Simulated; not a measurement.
Level of theory: DFT PBE, scalar-relativistic, plane waves, PAW, and for the lanthanide a 4f-in-core norm-conserving potential. Cutoff 690 eV, Γ-centred meshes of about 0.25 Å⁻¹ or finer for metals and 0.3 Å⁻¹ for insulators (2π included), Gaussian smearing. No spin polarisation.

Relaxed structures of Tb5O, with energies over the first row. Coordination counts Tb atoms around O (those within 1.25 times the shortest such distance or 1.15 times the sum of covalent radii; a plus sign parts nearer from farther groups).

```json
{"#": "1", "form": "Cmmm", "sites": "Tb 4j, 4i, 2c; O 2a", "V (Å³/atom)": "27.6", "coordination": "O 4", "ΔE (meV/atom)": "0"}
{"#": "2", "form": "R32", "sites": "Tb 6c, 9e; O 3b", "V (Å³/atom)": "31.1", "coordination": "O 3+2", "ΔE (meV/atom)": "63"}
{"#": "3", "form": "P4/mmm", "sites": "Tb 2h, 2g, 1b; O 1c", "V (Å³/atom)": "25.3", "coordination": "O 8", "ΔE (meV/atom)": "110"}
```

A further structure, relaxed alike:

```cif
data_structure
_symmetry_space_group_name_H-M 'P 1'
_symmetry_Int_Tables_number 1
_cell_length_a 6.4003
_cell_length_b 6.4003
_cell_length_c 5.1629
_cell_angle_alpha 90.000
_cell_angle_beta 90.000
_cell_angle_gamma 120.000
_cell_volume 183.16
loop_
_atom_site_label
_atom_site_type_symbol
_atom_site_fract_x
_atom_site_fract_y
_atom_site_fract_z
_atom_site_occupancy
Tb1 Tb 0.01807 0.34823 0.00000 1
Tb2 Tb 0.65177 0.66984 0.00000 1
Tb3 Tb 0.33016 0.98193 0.00000 1
Tb4 Tb 0.00000 0.00000 0.50000 1
Tb5 Tb 0.66667 0.33333 0.50000 1
O1 O 0.66667 0.33333 0.00000 1
```

Q: Place it among the others.

A: It falls between rows 1 and 2, 40 meV/atom above row 1, with space group P-6 (No. 174) and 30.5 Å³/atom. Counting Tb atoms around O, this cell has O 3+2 and row 1 has O 4. Tb on a site of symmetry m is surrounded by 1 O at 2.20 Å, 6 Tb at 3.37–3.51 Å and 4 Tb at 3.76–3.82 Å; Tb on a site of symmetry -6 is surrounded by 6 Tb at 3.37 Å and 3 Tb at 3.70 Å; Tb on a second site of symmetry -6 is surrounded by 2 O at 2.58 Å, 6 Tb at 3.39 Å and 3 Tb at 3.70 Å; O is surrounded by 3 Tb at 2.20 Å and 2 Tb at 2.58 Å.

The k mesh leaves some 4 meV/atom of noise in the energy of each metallic cell. With atoms moved at random, row 1 (by 255 meV/atom) fell into a lower structure. Row 2, row 3 and the further cell had no clear such test and can be saddle points.

The lanthanide is trivalent by construction, without f bands, f moments or other valences.

Wall times, where recorded: PBE cell relaxation (4 runs, 6 atoms), 3 to 3.8 min each on one thread; PBE phonon run, 14 min on 3 threads. They ran on Intel Xeon Platinum 8375C (Ice Lake). Launch command of the longest: `dft run input.yaml --threads 3 --pin off --max-ram 8448MiB --backend cpu --events-out ev --progress --plain --runs-dir out`. The times give a sense of scale, and aren't a controlled comparison. The hosts were shared, so the times are rough. The program was a development build.
